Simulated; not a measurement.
Input

```yaml
crystal:
  lattice:
    - [-3.1492566387, 3.1870510565, 1.6790230025]
    - [3.1870510565, -3.1492566387, 1.6790230025]
    - [3.1259578482, 3.1259578482, -1.609802457]
  atoms:
    - { symbol: Bi, position: [0.9996455098, 0.0003544902, 1.0] }
    - { symbol: Bi, position: [0.7503544902, 0.2496455098, 0.5] }
hamiltonian:
  xc: r2scan
  pseudopotentials:
    kind: paw_fr
    paw:
      Bi: "pseudopotentials/Bi.paw"
basis:
  ecutwfc: 500
  fft_grid_basis: typed
kpoints:
  mp_grid: { grid: [11, 11, 7], shift: [0, 0, 0] }
magnetization:
  noncollinear: true
  spin_orbit: true
scf:
  occupations: { method: fermi_dirac, width: 0.1 }
output:
  write_density: true
  write_potential: true
  elf: true
  volumetric_format: npy
```

Terminal output

```
Engine: dft, x86_64-unknown-linux-gnu
Pseudopotentials: kind: paw_fr
Pseudopotential: Bi, paw_fr, valence charge 15, recommended cutoff 500 eV (meta_gga) 
Functional definition: r2SCAN
  parameter k0 = 0.174
  parameter k1 = 0.065
  parameter a1 = 4.9479
  exchange = r2scan_x(k0 = k0, k1 = k1, a1 = a1)
  correlation = r2scan_c
non-collinear run that drives no moment, with spin-orbit: no starting moment large enough to seed its density (crystal.atoms[].spin), no starting occupations that ask for one, no magnetisation constraint and no magnetic field, so the semilocal B_xc is pinned to zero
Crystal: 2 atoms, lattice volume = 66.898 Å³
Basis set: ecut = 500 eV, 1705 PW (Γ), exchange–correlation on 144×144×144 points (64 copies of the dense FFT grid, shifted against one another)
Bands: 38, of which v1, the nominal top of the filled ones, is band 30 counted from 1 (29 counted from 0)
Symmetry: 4 space group operations + 4 with time reversal
Magnetic group: BNS 15.86 (UNI 93), of the structure as read, at distance tolerance 4.1e-5 Å
k-points: 234 of 847
Projection manifold: j_resolved (fully-relativistic pseudo-atomic orbitals)
Non-local potential: Bi, projectors of the file, l = 0: 2, l = 1: 4, l = 2: 4, l = 3: 4
PAW form: soft (Blöchl's): semilocal exchange-correlation on the pseudo side does not see the compensation charge
PAW frozen core: Bi, regenerated for the run's functional (the file was generated under x = pbe(κ = 0.804, μ = 0.2195149727645171), c = pbe(β = 0.06672455060314922))
PAW one-centre angular grid: Bi, 590 points (default); XC on 285 of its mesh's 2899 points in the sphere
Initial density: superposition of atomic densities (chi_scale 0.1, normalization cell)
Initial wavefunctions: pseudopotential atomic-orbital guess
Functional: x = r2scan, c = r2scan; τ floored in thin density (d = 2e-4 eV/Å³)
iter 1 solved again at ethr=1.12e-4 eV; its pass at ethr=3.10e-3 eV (dr2=3.37e-2 eV) is discarded
SCF iter   1: F=—  HF=-24754.573396 eV  |F-HF|=—  |Δ(HF+E_count)|=         —  Δρ=7.01e-3  dr2=3.26e-2  dr2_τ=7.00e-5  dr2_m=0.00e0 (ungated)  ethr=1.12e-4  |M|=0.00e0 ∫|m|=0.00e0 μB  |m|>n=0.0e0 m-floor=0.0e0 τ_xc=0.0e0  β_m=0.30  ⟨swp⟩=1.4  Hψ=30460  notcnv=0
spin=Noncollinear: Kerker preconditioning applied to the charge; magnetization (m_x, m_y, m_z) channels mix plain (no charge-response kernel on spin).
SCF iter   2: F=—  HF=-24754.594227 eV  |F-HF|=—  |Δ(HF+E_count)|=   2.08e-2  Δρ=5.96e-3  dr2=2.41e-2  dr2_τ=6.31e-5  dr2_m=0.00e0 (ungated)  ethr=1.09e-4  |M|=0.00e0 ∫|m|=0.00e0 μB  |m|>n=0.0e0 m-floor=0.0e0 τ_xc=0.0e0  β_m=0.42  ⟨swp⟩=1.0  Hψ=4459  notcnv=0
SCF iter   3: F=—  HF=-24754.612368 eV  |F-HF|=—  |Δ(HF+E_count)|=   1.81e-2  Δρ=1.98e-3  dr2=3.07e-3  dr2_τ=1.34e-5  dr2_m=0.00e0 (ungated)  ethr=8.03e-5  |M|=0.00e0 ∫|m|=0.00e0 μB  |m|>n=0.0e0 m-floor=0.0e0 τ_xc=0.0e0  β_m=0.67  ⟨swp⟩=2.0  Hψ=6448  notcnv=0
SCF iter   4: F=—  HF=-24754.614060 eV  |F-HF|=—  |Δ(HF+E_count)|=   1.69e-3  Δρ=3.24e-4  dr2=1.18e-4  dr2_τ=3.80e-7  dr2_m=0.00e0 (ungated)  ethr=1.02e-5  |M|=0.00e0 ∫|m|=0.00e0 μB  |m|>n=0.0e0 m-floor=0.0e0 τ_xc=0.0e0  β_m=0.84  ⟨swp⟩=2.0  Hψ=5591  notcnv=0
SCF iter   5: F=—  HF=-24754.614108 eV  |F-HF|=—  |Δ(HF+E_count)|=   4.77e-5  Δρ=8.01e-5  dr2=8.10e-6  dr2_τ=5.79e-8  dr2_m=0.00e0 (ungated)  ethr=3.94e-7  |M|=0.00e0 ∫|m|=0.00e0 μB  |m|>n=0.0e0 m-floor=0.0e0 τ_xc=0.0e0  β_m=0.92  ⟨swp⟩=2.0  Hψ=5641  notcnv=0
SCF iter   6: F=—  HF=-24754.614157 eV  |F-HF|=—  |Δ(HF+E_count)|=   4.89e-5  Δρ=1.99e-5  dr2=3.25e-7  dr2_τ=1.03e-9  dr2_m=0.00e0 (ungated)  ethr=2.70e-8  |M|=0.00e0 ∫|m|=0.00e0 μB  |m|>n=0.0e0 m-floor=0.0e0 τ_xc=0.0e0  β_m=0.96  ⟨swp⟩=2.0  Hψ=5761  notcnv=0
SCF iter   7: F=-24754.614157 eV  HF=-24754.614157 eV  |F-HF|=3.89e-8  |Δ(HF+E_count)|=   2.91e-7  Δρ=6.12e-6  dr2=2.81e-8  dr2_τ=9.93e-11  dr2_m=0.00e0 (ungated)  ethr=3.33e-10  |M|=0.00e0 ∫|m|=0.00e0 μB  |m|>n=0.0e0 m-floor=0.0e0 τ_xc=0.0e0  ⟨swp⟩=5.4  Hψ=16974  notcnv=0
SCF 1 converged in 7 iterations: F = -24754.614157 eV  dr2 = 2.81e-8
SCF converged after 7 iterations
Magnetization: |M| = 0.0000 μB,  M = (+0.0000, +0.0000, +0.0000) μB
Absolute magnetization: 0.0000 μB (∫|m|)
  site 0: m = (+0.0000, +0.0000, +0.0000) μB, |m| = 0.0000 μB  (R = 1.34 Å)
  site 1: m = (+0.0000, +0.0000, +0.0000) μB, |m| = 0.0000 μB  (R = 1.34 Å)
Free energy (F): -24754.614157 eV
Harris-Foulkes:  -24754.614157 eV  (|F-HF|=3.89e-8)
Internal energy: -24754.571775 eV  (E = F + TS)
E sigma→0 (E₀):  -24754.592966 eV
Entropy (-TS):   -0.042382 eV (-21.191 meV/atom)
Fermi energy:    10.324893 eV
--- Per-component energies (eV) ---
  E_band       = -212.764291
  E_kinetic    = 605.939532
  E_local      = -2979.396261  (includes V_loc(G=0)·N_el)
  E_nonlocal   = 1123.479515
  E_hartree    = 961.558444
  E_xc         = -282.356370
  E_vxc        = -313.789335  (∫ρ·V_xc dr)
  E_paw        = -21311.724581  (= ΣΔE_a)
  E_vpaw       = -594.074404  (= ΣTr[D̂ρ^β])
  E_aug_tail   = -0.000494  (compensation charges beyond the density's cutoff)
  E_vtau       = 21.961871  (kinetic-family band-sum trace: ∫τ·v_τ [+ j·A + Jᵃ·Aᵃ] dr)
  E_ewald      = -2873.770755
  E_core_change = 1.699196  (= ΣΔE_core)
  E_smearing   = -0.042382  (= −TS)
  E_closure    = -0.000000  (closes the sum)
  Σ components = -24754.614157   (vs F -24754.614157, Δ=0.00e0)
--- Band table (eV; the first three rows and the last of 234) ---
  k-point 0: bands = ["-14.7274", "-14.7274", "-14.7240", "-14.7240", "-14.7035", "-14.7035", "-14.6467", "-14.6467", "-11.7893", "-11.7893", "-11.7746", "-11.7746", "-11.7394", "-11.7394", "-11.7048", "-11.7048", "-11.6171", "-11.6171", "-11.5521", "-11.5521", "-3.2309", "-3.2309", "1.2010", "1.2010", "6.3866", "6.3866", "7.8430", "7.8430", "12.0683", "12.0683", "13.6488", "13.6488", "14.8291", "14.8291", "14.9132", "14.9132", "15.5857", "15.5857"]
  k-point 1: bands = ["-14.7263", "-14.7263", "-14.7203", "-14.7203", "-14.7039", "-14.7039", "-14.6495", "-14.6495", "-11.7835", "-11.7835", "-11.7753", "-11.7753", "-11.7420", "-11.7420", "-11.6943", "-11.6943", "-11.6215", "-11.6215", "-11.5614", "-11.5614", "-3.0854", "-3.0854", "0.8267", "0.8267", "6.6195", "6.6195", "8.0374", "8.0374", "11.5746", "11.5746", "13.7931", "13.7931", "14.2178", "14.2178", "14.8824", "14.8824", "15.3098", "15.3098"]
  k-point 2: bands = ["-14.7235", "-14.7235", "-14.7139", "-14.7139", "-14.7011", "-14.7011", "-14.6580", "-14.6580", "-11.7818", "-11.7818", "-11.7640", "-11.7640", "-11.7416", "-11.7416", "-11.6715", "-11.6715", "-11.6361", "-11.6361", "-11.5842", "-11.5842", "-2.6551", "-2.6551", "-0.0517", "-0.0517", "7.2309", "7.2309", "8.5929", "8.5929", "10.4623", "10.4623", "12.1835", "12.1835", "14.5710", "14.5710", "14.8469", "14.8469", "16.0120", "16.0120"]
  k-point 233: bands = ["-14.7307", "-14.7307", "-14.7272", "-14.7272", "-14.6682", "-14.6682", "-14.6641", "-14.6641", "-11.7832", "-11.7832", "-11.7741", "-11.7741", "-11.6800", "-11.6800", "-11.6648", "-11.6648", "-11.6441", "-11.6441", "-11.6414", "-11.6414", "-1.1505", "-1.1505", "-0.9860", "-0.9860", "5.1089", "5.1089", "5.2939", "5.2939", "13.3431", "13.3431", "13.4918", "13.4918", "15.8942", "15.8942", "16.2816", "16.2816", "20.4385", "20.4385"]
```

Command:

```sh
dft run input.yaml --threads 1 --pin off --max-ram 3584MiB --backend cpu --events-out ev --progress --plain --runs-dir out
```

On 1 thread of Intel(R) Xeon(R) Platinum 8259CL CPU @ 2.50GHz (Skylake/Cascade Lake) (shared host) this took about 330 s of wall time and 290 s of CPU time.
